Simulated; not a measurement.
What DFT gives for CsSr2Nb3O10

```yaml
crystal:
  lattice:
    - [3.97664, 0.00000, 0.00000]
    - [0.00000, 3.97664, 0.00000]
    - [0.00000, 0.00000, 15.59349]
  atoms:
    - { symbol: O, position: [0.00000, 0.50000, 0.26500] }
    - { symbol: O, position: [0.50000, 0.00000, 0.26500] }
    - { symbol: O, position: [0.00000, 0.50000, 0.73500] }
    - { symbol: O, position: [0.50000, 0.00000, 0.73500] }
    - { symbol: O, position: [0.00000, 0.00000, 0.40000] }
    - { symbol: O, position: [0.00000, 0.00000, 0.60000] }
    - { symbol: Cs, position: [0.50000, 0.50000, 0.50000] }
    - { symbol: O, position: [0.00000, 0.50000, 0.00000] }
    - { symbol: O, position: [0.50000, 0.00000, 0.00000] }
    - { symbol: Nb, position: [0.00000, 0.00000, 0.00000] }
    - { symbol: Nb, position: [0.00000, 0.00000, 0.28870] }
    - { symbol: Nb, position: [0.00000, 0.00000, 0.71130] }
    - { symbol: Sr, position: [0.50000, 0.50000, 0.14610] }
    - { symbol: Sr, position: [0.50000, 0.50000, 0.85390] }
    - { symbol: O, position: [0.00000, 0.00000, 0.12900] }
    - { symbol: O, position: [0.00000, 0.00000, 0.87100] }
```

Method: PBE, no spin polarisation; PAW, plane waves to 420 eV, 7×7×2 Γ-centred mesh, fermi-dirac occupations (width 0.1 eV), atoms fixed.

Task: Describe some of the short contacts.

Result: O–Nb at 1.74 Å: least valence density 1.67 e/Å³ and ELF 0.39 there. Sr–O at 2.72 Å: least valence density 0.16 e/Å³ and ELF 0.07 there, a closed-shell (ionic or weak) contact. Cs–O at 3.22 Å: least valence density 0.07 e/Å³ and ELF 0.04 there, a closed-shell (ionic or weak) contact. Both are smooth PAW fields, read partly inside the augmentation spheres.

Task: Where is the largest force?

Result: The largest is on O5 (and as large on other atoms): 1.24 eV/Å, components (0.00, 0.00, 1.24). It makes 180° with the line to a nearest neighbour, Nb11 at 1.74 Å, pointing away from it.

Task: What is the band gap?

Result: The gap on the k mesh is 1.28 eV; the mesh may miss the band edges, so the true gap of this level can be smaller.

Task: Is it stable against the elements?

Result: -2.79 eV an atom against the elements' usual phases (free molecules for gases, crystals otherwise, with no correction for O₂ or N₂), so it is bound against them; other compounds may still compete. Relaxing would lower it.

Origin: a known structure type with other elements, at an estimated volume, so it need not be a known compound. Caveats: an odd or shifted mesh can miss the band edges, so this level's true gap may be smaller.

Run time: the run behind this (16 atoms in its input) took 22 s (wall time) on one thread (processor not recorded). The program was a development build.
